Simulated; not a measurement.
An ordered 8-atom cell of AlGaAs2 on the zincblende lattice (Pmn2_1), relaxed with r2SCAN. Space group Pmn2_1 (No. 31), orthorhombic; a = 4.014 Å, b = 8.024 Å, c = 5.669 Å in the conventional setting, 22.82 Å³ an atom. Al is surrounded by 4 As at 2.45–2.46 Å; As is surrounded by 3 Al at 2.45–2.46 Å and 1 Ga at 2.46 Å; Ga is surrounded by 4 As at 2.45–2.46 Å; As is surrounded by 3 Ga at 2.45–2.46 Å and 1 Al at 2.46 Å.

```xyz
8
Lattice="4.0144 0.0000 0.0000 0.0000 8.0235 0.0000 0.0000 0.0000 5.6686" Properties=species:S:1:pos:R:3 pbc="T T T"
Al    0.0000    5.0150   -0.0044
As    2.0072    5.0146    4.2511
Al    2.0072    3.0086    2.8299
As    0.0000    3.0089    1.4168
Ga    0.0000    0.9971    0.0028
As    2.0072    1.0054    4.2534
Ga    2.0072    7.0264    2.8372
As    0.0000    7.0181    1.4191
```

3 runs of the program on this cell differ in the functional (and in the settings that go with it). Levels are in eV from each run's valence top; v1 is the last filled band, c1 the first empty one.

Run A, mean stress +2.3 GPa (compression positive):
```
point     v4     v3     v2     v1    c1    c2
    Γ  -1.06  -0.01   0.00   0.00  1.19  1.45
    X  -2.39  -2.39  -1.05  -1.05  1.47  1.47
    S  -2.25  -2.25  -2.21  -2.21  2.60  2.60
    Y  -1.27  -1.12  -0.34  -0.12  2.03  2.14
    Z  -0.97  -0.97  -0.96  -0.96  1.42  1.42
    U  -0.97  -0.97  -0.96  -0.96  1.52  1.52
```

Run B, mean stress 0.0 GPa (compression positive):
```
point     v4     v3     v2     v1    c1    c2
    Γ  -1.10  -0.01   0.00   0.00  1.73  1.77
    X  -2.48  -2.48  -1.09  -1.09  1.79  1.79
    S  -2.32  -2.32  -2.27  -2.27  2.95  2.95
    Y  -1.30  -1.13  -0.36  -0.12  2.39  2.47
    Z  -1.00  -1.00  -1.00  -1.00  1.82  1.82
    U  -1.01  -1.01  -1.00  -1.00  1.95  1.95
```

Run C, mean stress +0.5 GPa (compression positive):
```
point     v4     v3     v2     v1    c1    c2
    Γ  -1.16  -0.02  -0.01   0.00  2.06  2.08
    X  -2.61  -2.61  -1.15  -1.15  2.07  2.07
    S  -2.44  -2.44  -2.39  -2.39  3.29  3.29
    Y  -1.35  -1.17  -0.39  -0.14  2.71  2.83
    Z  -1.07  -1.07  -1.04  -1.04  2.19  2.19
    U  -1.07  -1.07  -1.05  -1.05  2.29  2.29
```

Problem. Match the runs to PBE, r2SCAN, HSE06.

Solution. A is PBE, B is r2SCAN, C is HSE06. In order of the gap: PBE 1.19, r2SCAN 1.73, HSE06 2.06 eV. The stress vanishes for r2SCAN, which relaxed the cell.

The cell comes from a prototype generator: it can be a known phase or a hypothetical one. Spin polarisation is off.

The runs are scalar-relativistic, without spin-orbit coupling.

The program warns that its thresholds are loose for a hybrid's stress.

The meshes of the hybrids are coarse, so their gaps aren't converged to the digits shown.

Wall time of the runs with 8 atoms in the input: r2SCAN single point, 15 s; PBE band structure, 18 s; PBE relaxation, 38 s; r2SCAN relaxation, 42 s; HSE06 single point, 2.3 min. They ran on 4 threads of AMD EPYC 7B13 (Zen 3). Launch command: `dft run input.yaml --threads 4 --pin off --max-ram 6451MiB --backend cpu --events-out ev --progress --plain --runs-dir out`. This isn't a like-for-like benchmark. The hosts were shared with other jobs. The program was a development build.
